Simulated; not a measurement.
**HgO: a single-point run**

Wanted: a converged single-point run for HgO, and a check of what comes out. The structure is shown as the input types it. The cell is built on a prototype (rocksalt) and needn't be the phase found in nature.

Computed with an electronic-structure code (density functional or hybrid calculation with the settings of its input, plane waves (as first typed), unless a step's input says otherwise).

1 further run of the same task is left out (for a known fault of the program).

**1. The system as given**

The structure is cubic, space group Fm-3m (No. 225). Conventional cell: a = 4.857 Å, b = 4.857 Å, c = 4.857 Å, α = 90.00°, β = 90.00°, γ = 90.00°. Hg (site symmetry m-3m) is surrounded by 6 O at 2.43 Å. O (site symmetry m-3m) has 6 Hg at 2.43 Å as nearest neighbours.

As a file:

```cif
data_structure
_symmetry_space_group_name_H-M 'P 1'
_symmetry_Int_Tables_number 1
_cell_length_a 3.4342
_cell_length_b 3.4342
_cell_length_c 3.4342
_cell_angle_alpha 60.000
_cell_angle_beta 60.000
_cell_angle_gamma 60.000
_cell_volume 28.64
loop_
_atom_site_label
_atom_site_type_symbol
_atom_site_fract_x
_atom_site_fract_y
_atom_site_fract_z
_atom_site_occupancy
Hg1 Hg 0.00000 0.00000 0.00000 1
O1 O 0.50000 0.50000 0.50000 1
```

**2. Running it**

File input.yaml:

```yaml
crystal:
  lattice:
    - [0.0, 2.4283474775, 2.4283474775]
    - [2.4283474775, 0.0, 2.4283474775]
    - [2.4283474775, 2.4283474775, 0.0]
  atoms:
    - { symbol: Hg, position: [0.0, 0.0, 0.0] }
    - { symbol: O, position: [0.5, 0.5, 0.5] }
kpoints:
  mp_grid: { grid: [4, 4, 4] }
hamiltonian:
  xc: hse06
scf:
  occupations: { method: gaussian, width: 4 }
  n_extra_bands: 4
output:
  forces: true
  stress: true
  eigenvalues: true
```

Command:

```console
$ dft run input.yaml --threads 4 --pin off --max-ram 3686MiB --backend cpu --events-out ev --progress --plain --runs-dir out
```

**Question.** How will this run end, and is anything wrong with its input?

This run ends as converged, with warnings (filled band counts differ across k points, stress exchange threshold loose, stress scf threshold loose). Its log warns: «output.stress: scf.convergence.dr2_threshold = 1e-7 eV (the SCF's general default) is looser than the 2e-10 eV advised for a printed stress (1e-10 eV for each atom of the ...»

In the input, scf.occupations.method is gaussian; scf.occupations.width is 4. Occupations are smeared over electronvolts, wider than many features of the bands.

Run again and compare: set scf.occupations.method to fermi_dirac and scf.occupations.width to 0.02.

Run times: of two timed runs behind this (inputs of 2 atoms), the shorter needed 3.4 s of wall time and the longer 3.5 s, on 4 threads of Arm Neoverse V1. Of these: HSE06 single point, 3.4 s. The hosts were shared, and the program was a development build.
